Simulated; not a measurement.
A crystal relaxed with r2SCAN has space group P3m1 (No. 156) and a = 3.918 Å, c = 6.459 Å.

```tsv
atom	site	x	y	z
P	1c	0.6667	0.3333	0.9999
As	1b	0.3333	0.6667	0.4988
Xx	1c	0.6667	0.3333	0.6329
Xx	1b	0.3333	0.6667	0.1184
```

With r2SCAN the gap is 1.28 eV and direct, at Γ. With HSE06 the gap is 1.66 eV and direct, at Γ. PBE gives a direct gap of 0.89 eV at Γ. Meshes: r2SCAN 12×12×4, HSE06 6×6×4, PBE 12×12×4.

Q: Which element is Xx?
A. Al
B. Ga
C. In
D. B

A: B. Xx is Ga: an ordered 4-atom cell of Ga₂AsP on the wurtzite lattice (P3m1). P has 4 Ga at 2.37–2.39 Å; As has 4 Ga at 2.42–2.46 Å; Ga has 1 P at 2.37 Å and 3 As at 2.42 Å; Ga has 3 P at 2.39 Å and 1 As at 2.46 Å.

Note: simulated data, non-magnetic, for a generated structure that need not be the stable one.

The runs are scalar-relativistic, without spin-orbit coupling.

The meshes of the hybrids are coarse, so their gaps aren't converged to the digits shown.

Cost: 6 timed runs behind this (inputs of 4 atoms) needed 27 s to 5.6 min of wall time each (median 76 s), on 2 threads of Arm Neoverse N1. For example: PBE band structure, 27 s; HSE06 single point, 5.3 min. Each time covers all that its run computed. The hosts were shared, and the program was a development build.
